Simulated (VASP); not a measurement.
Wanted: the native input for a VASP 6.6.1 run.

| Quantity | Value |
| --- | --- |
| Task | relaxation of cell and atoms |
| Functional | PBE |
| Potentials or basis | VASP PAW PBE potentials, release 64 (Mg, O) |
| Cutoff | 600 eV |
| k mesh | 8 × 8 × 8 |
| Occupations | gaussian, width 0.01 eV |
| Spin | no spin polarisation |
| Target pressure | 50 GPa |
| Dipole correction | no |
| Further INCAR settings | ALGO = Normal; EDIFF = 1e-07; IBRION = 2; EDIFFG = -0.003; NSW = 80; ISIF = 3 |
| Target pressure | 50 GPa |

The structure of MgO2 lies in POSCAR:

```
MgO2
1.0
   -2.0406731531      2.0406731531      2.4354760743
    2.0406731531     -2.0406731531      2.4354760743
    2.0406731531      2.0406731531     -2.4354760743
Mg O
2 4
Direct
    0.2500000000      0.2500000000      0.0000000000
    0.7500000000      0.7500000000      0.0000000000
    0.6234551385      0.1234551385      0.7469102770
    0.3765448615      0.8765448615      0.2530897230
    0.1234551385      0.3765448615      0.5000000000
    0.8765448615      0.6234551385      0.5000000000
```

The cell was built by a generator and needn't be a form met in nature.

The cell isn't the ideal one: cell and atoms relaxed at 50 GPa.

These files were run (other wordings do the same):

INCAR

```
PREC = Accurate
ENCUT = 600
EDIFF = 1E-7
ISMEAR = 0
SIGMA = 0.01
LREAL = F
LASPH = T
NELM = 100
ALGO = Normal
ISIF = 3
LWAVE = F
LCHARG = F
GGA = PE
IBRION = 2
NSW = 80
EDIFFG = -0.003
PSTRESS = 500.0
```

KPOINTS

```
Automatic mesh
0
Gamma
  8 8 8
```

Potentials or basis: VASP PAW PBE potentials, release 64 (Mg, O).

The run is started by

```bash
$ cat potpaw_PBE.64/Mg/POTCAR potpaw_PBE.64/O/POTCAR > POTCAR
$ mpirun -np 1 vasp_std > vasp.out
```

It gave:

```yaml
Relaxed_volume: 7.13 Å³/atom
Relaxed_cell: a = 3.846 Å, b = 3.846 Å, c = 3.846 Å, α = 114.79°, β = 114.79°, γ = 99.29°
Space_group_after_relaxing_to_0.05_Å: I4/mcm (No. 140)
Energy_change_on_relaxing_the_enthalpy_is_what_falls: -136.7 meV/atom
Ionic_steps: 10
Pressure_after_relaxing: 50.0 GPa
Band_gap_on_the_k_mesh: 3.29 eV, indirect (least direct gap 4.19 eV)
```

Caveat: the cell is relaxed towards a set pressure, so the enthalpy falls and the energy may rise.

Run time: 2.9 min on 1 thread of Intel(R) Xeon(R) Platinum 8559C (Emerald Rapids), with other jobs on the host, peak memory 0.2 GiB.
